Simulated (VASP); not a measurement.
Write the native input for VASP 6.6.1 that does the following.

```yaml
Task: single point
Functional: PBE
Dispersion: D3(BJ)
Potentials_or_basis: VASP PAW PBE potentials, release 64 (In_d, P)
Cutoff: 520 eV
k_mesh: 9 × 9 × 1
Occupations: gaussian, width 0.05 eV
Spin: no spin polarisation
Dipole_correction: yes
Further_INCAR_settings: ALGO = Normal; EDIFF = 1e-06; NBANDS = 16
```

The structure of InP lies in POSCAR:

```
InP
1.0
    4.2024829553      0.0000000000      0.0000000000
   -2.1012414776      3.6394569983      0.0000000000
    0.0000000000      0.0000000000     18.5080515174
In P
1 1
Direct
    0.3333333333      0.6666666667      0.2703702091
    0.6666666667      0.3333333333      0.2431374257
```

The cell was built by a generator and needn't be a form met in nature.

The cell isn't the ideal one: the lower layer alone in the bilayer's cell.

These files were run (other wordings do the same):

INCAR

```
SYSTEM = InP
PREC = Accurate ; ENCUT = 520
EDIFF = 1E-6 ; ISMEAR = 0
SIGMA = 0.05 ; LREAL = .FALSE.
LASPH = .TRUE. ; NELM = 100
ALGO = Normal ; ISIF = 2
LWAVE = .FALSE. ; LCHARG = .FALSE.
LDIPOL = .TRUE. ; IDIPOL = 3
DIPOL = 0.5 0.5 0.257 ; GGA = PE
IVDW = 12 ; NBANDS = 16
```

KPOINTS

```
Automatic mesh
0
G
  9 9 1
  0 0 0
```

Potentials or basis: VASP PAW PBE potentials, release 64 (In_d, P).

Run with:

```bash
$ cat potpaw_PBE.64/In_d/POTCAR potpaw_PBE.64/P/POTCAR > POTCAR
$ mpirun -np 1 vasp_std > vasp.out
```

Results of the run:

| Property | Result |
| --- | --- |
| Band gap on the k mesh | 1.16 eV, indirect (least direct gap 1.32 eV) |
| Dispersion energy per atom | -0.130 eV |

Caveat: spin-orbit coupling is left out, which moves the levels of the heavy elements.

Wall time 57 s on 1 thread of AMD EPYC 9R45 96-Core Processor (Zen 5), on a shared host, peak memory 0.37 GiB.
